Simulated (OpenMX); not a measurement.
Runs of OpenMX 3.8.5 on MgSe. Symmetry: Pmmm, No. 47, orthorhombic system. Conventional cell: a = 3.013 Å, b = 3.070 Å, c = 4.811 Å, α = 90.00°, β = 90.00°, γ = 90.00°. Around Mg (site symmetry mmm) lie 4 Se at 2.85 Å and 4 Mg at 3.01 to 3.07 Å. Se (site symmetry mmm) has 4 Mg at 2.85 Å and 4 Se at 3.01 to 3.07 Å as nearest neighbours. The cell was built by a generator and needn't be a form met in nature.

```csv
cell,gap on the mesh (eV),pressure (GPa)
"Pmmm, 22.25 Å³/atom",none,2.3
"Pmmm, 20.4 Å³/atom",none,7.9
"Pmmm, 24.1 Å³/atom",none,-1.4
"Pmmm, 23.18 Å³/atom",none,(a)
"Pmmm, 25.03 Å³/atom",none,(b)
```

Alike in all rows: task single point; level PBE; potentials or basis OpenMX 2013 PBE set, Mg7.0-s3p2d1, Se7.0-s3p2d2, grid cutoff 500 Ry; no spin polarisation; k mesh 7 × 7 × 5; smearing fermi-dirac 0.05 eV.

Estimate the missing entries.

(a) 0.3; (b) -2.8.

Caveats: the basis of atomic orbitals isn't converged, which shifts pressures, moduli and gaps.

A k mesh can miss the band edges, and the runs leave out spin-orbit coupling on Se.

A gap of «none» marks a metal or a gap under the smearing width.

Run times: 5 timed runs behind this (PBE single point; inputs of 2 atoms) took 47 to 54 s of wall time each (median 51 s), on one thread of Arm Neoverse V2. Launch command: `openmx MgSe.dat -nt 1 > MgSe.std`. The hosts were shared with other jobs.
